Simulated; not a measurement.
Structures of Hf2Ge: which is lowest?

Plane-wave DFT with scalar-relativistic PAW potentials, cutoff 420 eV, Γ-centred meshes chosen by cell and gap, Gaussian smearing with energies taken to zero width. Every cell was relaxed (cell and atoms) in a run of its own, within the symmetry of its start. Functional: PBE.

Relaxed structures (starts from databases or built by putting these elements on another compound's sites):
A. P6/mmm, 3 atoms in the computed cell, a = 4.888 Å, c = 2.900 Å; sites (symmetry × multiplicity) Hf -6m2 × 2, Ge 6/mmm × 1; start: built
B. Fd-3m, 6 atoms in the computed cell, a = 8.051 Å; sites (symmetry × multiplicity) Hf .-3m × 16, Ge -43m × 8; start: built

Rank them by energy. Could pressure change the order?

```tsv
structure	group	E − E(lowest) (meV/atom)	V (Å³/atom)	gap on mesh (eV)
A	P6/mmm	0.0	20.00	0.00
B	Fd-3m	165	21.74	0.00
```

A is lowest, 165 meV/atom under B. The lowest is also the densest of these, so pressure wouldn't bring one of the others in at first order. Other structures may lie lower than all of these, and vibrations aren't counted.

Spin-orbit coupling is left out, which matters for the bands of heavy elements.

Timing: of two timed runs behind this (PBE cell relaxation; inputs of 3 to 6 atoms), the shorter took 79 s of wall time and the longer 90 s, on one thread of Arm Neoverse V2. Launch command: `dft run input.yaml --threads 1 --pin off --max-ram 2560MiB --backend cpu --events-out ev --progress --plain --runs-dir out`. The hosts were shared, and the program was a development build.
